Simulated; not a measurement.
**TbGa2O3: a bulk modulus from differences**

The cell was found from a structure generator's guess, not taken from experiment.

Computed with an electronic-structure code, DFT PBE, scalar-relativistic, plane waves, PAW, and for the lanthanide a 4f-in-core norm-conserving potential. Cutoff 690 eV, Γ-centred 10×10×4 mesh (6-atom cell), Gaussian smearing of 0.10 eV, no spin polarisation.

```
CELL_PARAMETERS angstrom
3.20234 0.00000 0.00000
0.00000 3.20234 0.00000
0.00000 0.00000 8.38458
ATOMIC_POSITIONS crystal
Tb 0.50000 0.50000 0.50000
Ga 0.00000 0.00000 0.15646
Ga 0.00000 0.00000 0.84354
O 0.50000 0.50000 0.22250
O 0.50000 0.50000 0.77750
O 0.00000 0.00000 0.50000
```

The cell was set to several volumes, with shape and atoms relaxed at each where symmetry leaves them free. Pressure is positive in compression, and energies count from the lowest row. No row has a gap on its mesh.

```tsv
row	V (Å³/atom)	P (GPa)	ΔE (meV/atom)
1	12.611	16.24	75.3
2	13.041	10.92	39.1
3	13.471	?	?
4	13.901	2.92	3.8
5	14.331	0.00	0.0
6	14.761	-2.52	3.3
7	15.190	-4.75	13.2
8	15.764	-6.85	34.3
```

Question: Find B = −V·ΔP/ΔV from rows 4 and 6 and from rows 1 and 2, and from the two its slope B′ and its value B0 at zero pressure.

Answer: Rows 4 and 6 give −(13.901 + 14.761)/2 × (-2.52 − (2.92))/(14.761 − 13.901) = 90.7 GPa at a mean pressure of 0.20 GPa. Rows 1 and 2 give −(12.611 + 13.041)/2 × (10.92 − (16.24))/(13.041 − 12.611) = 158.7 GPa at a mean pressure of 13.58 GPa. So B′ = (158.7 − 90.7)/(13.58 − (0.20)) = 5.08 and B0 = 90.7 − 5.08 × (0.20) = 89.7 GPa. A third-order Birch–Murnaghan fit to all the energies gives B0 = 91.8 GPa and B′ = 5.0.

Question: Estimate the pressure and energy of row 3.

Answer: From row 5, V0 = 14.331 × (1 + (0.00)/89.7) = 14.331 Å³/atom. Murnaghan's form P = (B0/B′)·[(V0/V)^B′ − 1] gives (89.7/5.08) × [(14.331/13.471)^5.08 − 1] = 6.52 GPa; the computed pressure is 6.46 GPa, so the estimate is off by +0.06 GPa. The work of compression from row 4, with the mean of the two pressures, gives ΔE = 3.8 + (6.52 + 2.92)/2 × (13.901 − 13.471)/160.2 × 1000 = 16.5 meV/atom (1 eV/Å³ = 160.2 GPa); the computed value is 16.0 meV/atom.

An odd number of valence electrons (the lanthanide is held trivalent, its 4f shell in the core) allows no gap without spin; another valence of the lanthanide, a larger cell or a magnetic state could open one. All volumes keep the k mesh of the relaxed cell. A structure relaxed within its symmetry needn't be a true minimum.

The lanthanide is trivalent by construction, without f bands, f moments or other valences.

Wall times with 6 atoms in the input, where recorded: PBE cell relaxation (2 runs), 48 to 58 s each; PBE fixed-volume relaxation (7 runs), 56 to 88 s each. They ran on one thread of Intel Xeon 6975P-C (Granite Rapids). Launch command: `dft run input.yaml --threads 1 --pin off --max-ram 2816MiB --backend cpu --events-out ev --progress --plain --runs-dir out`. Each time covers all that its run computed. The hosts were shared, so the times are rough. The program was a development build.
